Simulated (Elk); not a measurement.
A metal with nuclear charge 46.26 (Pd–Ag)

Fractional nuclear charges stand for the mean of neighbouring elements (the virtual-crystal approximation); no such atom exists.

Elk 11.2.3 (with local patches), all-electron APW+lo, PBE, scalar-relativistic bands, R·Kmax = 7.5, lmax = 8, energies extrapolated to zero smearing, Fermi–Dirac smearing of 0.082 eV, spheres of 2.47 bohr, meshes bcc 17×17×17, fcc 17×17×17, hcp 16×16×9; all structures at 16.01 Å³/atom, hcp at c/a = 1.62. For eight real non-magnetic metals such differences agreed with a second LAPW code within 2 meV/atom on the same meshes, but the meshes themselves leave up to 10 meV/atom. N(EF) comes from the interpolated density of states. The volume was set, not relaxed.

| structure | E − E(bcc, no spin) (meV/atom) | N(EF), interpolated DOS (states/eV/atom) |
| --- | --- | --- |
| bcc | 0.0 | 1.09 |
| fcc | -38.0 | ? |
| hcp | -13.5 | ? |

Task: Fill in "N(EF), interpolated DOS (states/eV/atom)" for the row "fcc".

Result: 1.52.

Task: Give the missing entry: row "hcp", column "N(EF), interpolated DOS (states/eV/atom)".

Result: 1.65.

Time and hardware: 3 timed runs behind this needed 20 to 48 s of wall time each, on one thread of Arm Neoverse V1. Launch command: `OMP_NUM_THREADS=1 elk`. The hosts were shared with other jobs, which can slow a run.
